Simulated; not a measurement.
Input

```yaml
crystal:
  lattice:
    - [3.7445808201, 0.0, 0.0]
    - [-1.87229041, 3.2429021167, 0.0]
    - [0.0, 0.0, 6.1144825084]
  atoms:
    - { symbol: Na, position: [0.3333333333, 0.6666666667, 0.25] }
    - { symbol: Na, position: [0.6666666667, 0.3333333333, 0.75] }
hamiltonian:
  xc: pbe
  pseudopotentials:
    kind: paw_fr
    paw:
      Na: "pseudopotentials/Na.paw"
basis:
  ecutwfc: 420
  fft_grid_basis: typed
kpoints:
  mp_grid: { grid: [10, 10, 5], shift: [0, 0, 0] }
magnetization:
  noncollinear: true
  spin_orbit: true
scf:
  occupations: { method: fermi_dirac, width: 0.1 }
```

Output

```
Engine: dft, x86_64-unknown-linux-gnu
Pseudopotentials: kind: paw_fr
Pseudopotential: Na, paw_fr, valence charge 9, recommended cutoff 420 eV (normal) 
Functional definition: PBE
  parameter kappa = 0.804
  parameter beta = 0.06672455060314922
  exchange = pbe_x(kappa = kappa, mu = beta*pi^2/3)
  correlation = pbe_c(beta = beta)
non-collinear run that drives no moment, with spin-orbit: no starting moment large enough to seed its density (crystal.atoms[].spin), no starting occupations that ask for one, no magnetisation constraint and no magnetic field, so the semilocal B_xc is pinned to zero
Crystal: 2 atoms, lattice volume = 74.250 Å³
Basis set: ecut = 420 eV, 1449 PW (Γ)
Bands: 26, of which v1, the nominal top of the filled ones, is band 18 counted from 1 (17 counted from 0)
Symmetry: 24 space group operations + 24 with time reversal
Magnetic group: BNS 194.264 (UNI 1494), of the structure as read, at distance tolerance 4.2e-5 Å
k-points: 42 of 500
Projection manifold: j_resolved (fully-relativistic pseudo-atomic orbitals)
Non-local potential: Na, projectors of the file, l = 0: 3, l = 1: 4, l = 2: 2
PAW form: soft (Blöchl's): semilocal exchange-correlation on the pseudo side does not see the compensation charge
PAW one-centre angular grid: Na, 110 points (default); XC on 185 of its mesh's 2595 points in the sphere
Initial density: superposition of atomic densities (chi_scale 0.1, normalization cell)
Initial wavefunctions: pseudopotential atomic-orbital guess
Functional: x = pbe(κ = 0.804, μ = 0.2195149727645171), c = pbe(β = 0.06672455060314922)
SCF iter   1: F=—  HF=-2972.898161 eV  |F-HF|=—  |Δ(HF+E_count)|=         —  Δρ=4.07e-3  dr2=2.30e-2  dr2_m=0.00e0 (ungated)  ethr=3.10e-3  |M|=0.00e0 ∫|m|=0.00e0 μB  |m|>n=0.0e0 m-floor=0.0e0 τ_xc=0.0e0  β_m=0.30  ⟨swp⟩=9.2  Hψ=3179  notcnv=0  defer=22
spin=Noncollinear: Kerker preconditioning applied to the charge; magnetization (m_x, m_y, m_z) channels mix plain (no charge-response kernel on spin).
SCF iter   2: F=—  HF=-2972.896218 eV  |F-HF|=—  |Δ(HF+E_count)|=   1.94e-3  Δρ=3.24e-3  dr2=1.55e-2  dr2_m=0.00e0 (ungated)  ethr=1.28e-4  |M|=0.00e0 ∫|m|=0.00e0 μB  |m|>n=0.0e0 m-floor=0.0e0 τ_xc=0.0e0  β_m=0.52  ⟨swp⟩=1.1  Hψ=719  notcnv=0  defer=22
SCF iter   3: F=—  HF=-2972.894202 eV  |F-HF|=—  |Δ(HF+E_count)|=   2.02e-3  Δρ=1.11e-3  dr2=1.84e-3  dr2_m=0.00e0 (ungated)  ethr=8.62e-5  |M|=0.00e0 ∫|m|=0.00e0 μB  |m|>n=0.0e0 m-floor=0.0e0 τ_xc=0.0e0  β_m=0.67  ⟨swp⟩=1.2  Hψ=564  notcnv=0  defer=24
SCF iter   4: F=—  HF=-2972.893986 eV  |F-HF|=—  |Δ(HF+E_count)|=   2.16e-4  Δρ=1.57e-4  dr2=2.10e-5  dr2_m=0.00e0 (ungated)  ethr=1.02e-5  |M|=0.00e0 ∫|m|=0.00e0 μB  |m|>n=0.0e0 m-floor=0.0e0 τ_xc=0.0e0  β_m=0.83  ⟨swp⟩=2.0  Hψ=782  notcnv=0  defer=24
SCF iter   5: F=—  HF=-2972.894001 eV  |F-HF|=—  |Δ(HF+E_count)|=   1.48e-5  Δρ=5.29e-5  dr2=3.44e-6  dr2_m=0.00e0 (ungated)  ethr=1.16e-7  |M|=0.00e0 ∫|m|=0.00e0 μB  |m|>n=0.0e0 m-floor=0.0e0 τ_xc=0.0e0  β_m=0.92  ⟨swp⟩=1.6  Hψ=558  notcnv=0  defer=24
SCF iter   6: F=—  HF=-2972.894002 eV  |F-HF|=—  |Δ(HF+E_count)|=   7.92e-7  Δρ=2.21e-5  dr2=5.66e-7  dr2_m=0.00e0 (ungated)  ethr=1.91e-8  |M|=0.00e0 ∫|m|=0.00e0 μB  |m|>n=0.0e0 m-floor=0.0e0 τ_xc=0.0e0  β_m=0.96  ⟨swp⟩=2.4  Hψ=907  notcnv=0  defer=24
SCF iter   7: F=-2972.894002 eV  HF=-2972.894002 eV  |F-HF|=1.15e-8  |Δ(HF+E_count)|=   1.96e-7  Δρ=3.76e-6  dr2=1.32e-8  dr2_m=0.00e0 (ungated)  ethr=5.56e-10  |M|=0.00e0 ∫|m|=0.00e0 μB  |m|>n=0.0e0 m-floor=0.0e0 τ_xc=0.0e0  ⟨swp⟩=2.0  Hψ=1094  notcnv=0
SCF 1 converged in 7 iterations: F = -2972.894002 eV  dr2 = 1.32e-8
SCF converged after 7 iterations
Magnetization: |M| = 0.0000 μB,  M = (+0.0000, +0.0000, +0.0000) μB
Absolute magnetization: 0.0000 μB (∫|m|)
  site 0: m = (+0.0000, +0.0000, +0.0000) μB, |m| = 0.0000 μB  (R = 1.54 Å)
  site 1: m = (+0.0000, +0.0000, +0.0000) μB, |m| = 0.0000 μB  (R = 1.54 Å)
Free energy (F): -2972.894002 eV
Harris-Foulkes:  -2972.894002 eV  (|F-HF|=1.15e-8)
Internal energy: -2972.861278 eV  (E = F + TS)
E sigma→0 (E₀):  -2972.877640 eV
Entropy (-TS):   -0.032724 eV (-16.362 meV/atom)
Fermi energy:    1.712916 eV
--- Per-component energies (eV) ---
  E_band       = -482.264789
  E_kinetic    = 240.340513
  E_local      = -2886.650701  (includes V_loc(G=0)·N_el)
  E_nonlocal   = 230.190043
  E_hartree    = 1056.108455
  E_xc         = -76.700223
  E_vxc        = -98.549169  (∫ρ·V_xc dr)
  E_paw        = -526.345607  (= ΣΔE_a)
  E_vpaw       = -79.812574  (= ΣTr[D̂ρ^β])
  E_aug_tail   = -0.000059  (compensation charges beyond the density's cutoff)
  E_ewald      = -1009.803698
  E_smearing   = -0.032724  (= −TS)
  E_closure    = -0.000000  (closes the sum)
  Σ components = -2972.894002   (vs F -2972.894002, Δ=0.00e0)
```

Command:

```sh
dft run input.yaml --threads 1 --pin off --max-ram 3584MiB --backend cpu --events-out ev --progress --plain --runs-dir out
```

On 1 thread of Intel(R) Xeon(R) Platinum 8259CL CPU @ 2.50GHz (Skylake/Cascade Lake) (shared host) this took about 8.7 s of wall time and 8.7 s of CPU time.
